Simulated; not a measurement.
**Formation energy of FrLuS2 (space group R-3m, from a cell of CsLuS2)**

The computed numbers are results of PBEsol, scalar-relativistic (no spin polarisation) in a plane-wave PAW code at 600 eV, Γ-centred 8×8×8 mesh, 0.05 eV Gaussian smearing; PAW files: the program's generated set soft_2.

The start was a prototype's sites filled with these elements, not a measured cell.

Symmetry: R-3m, No. 166, trigonal system. Conventional cell: a = 3.969 Å, b = 3.969 Å, c = 24.145 Å, α = 90.00°, β = 90.00°, γ = 120.00°. Fr (site symmetry -3m) has 6 S at 3.47 Å and 6 Fr at 3.97 Å as nearest neighbours. Lu (site symmetry -3m) has 6 S at 2.70 Å as nearest neighbours. Around S (site symmetry 3m) lie 3 Lu at 2.70 Å. (Shells end 15 % past the nearest neighbour.)

The elements were computed in their standard states with the same datasets, cutoff and functional (metals past bismuth relaxed, though not below 94.5 % of their measured volumes, the rest of the way estimated from pressure and bulk modulus). The standard states of At and Fr have never been measured, so computed structures stand in. Total energies depend on the potentials used, so only differences within one code and one set of settings carry meaning.

Energy of the relaxed cell (4 atoms, smearing extrapolated to zero): -30933.186 eV. Elements, in eV/atom: Fr -14544.703, Lu -14611.487, S -884.892.

Question: What is the formation energy?

Answer: [-30933.186 − (1 × -14544.703 + 1 × -14611.487 + 2 × -884.892)] / 4 = -1.80 eV/atom, or -174 kJ per mole of atoms.

The value is for 0 K, without zero-point energy. Uncorrected semilocal values for oxides, chalcogenides and halides often miss by tenths of an eV an atom. A negative value shows stability against the elements alone, not against other compounds or structures.

Formal charges Fr⁺, Lu³⁺, S²⁻ balance and leave closed shells on every ion, so a band insulator is expected, and the gap is 1.79 eV.

Semilocal functionals underestimate band gaps, commonly by a third or more. These numbers lack spin–orbit coupling.

Wall-clock times with 4 atoms in the input, where recorded: PBEsol fixed-volume relaxation (4 runs), 27 to 32 s each; PBEsol single point, 35 s. They ran on 4 threads of Arm Neoverse V1. Launch command: `dft run input.yaml --threads 4 --pin off --max-ram 4096MiB --backend cpu --events-out ev --progress --plain --runs-dir out`. The times give a sense of scale, and aren't a controlled comparison. The hosts were shared with other jobs. The program was a development build.
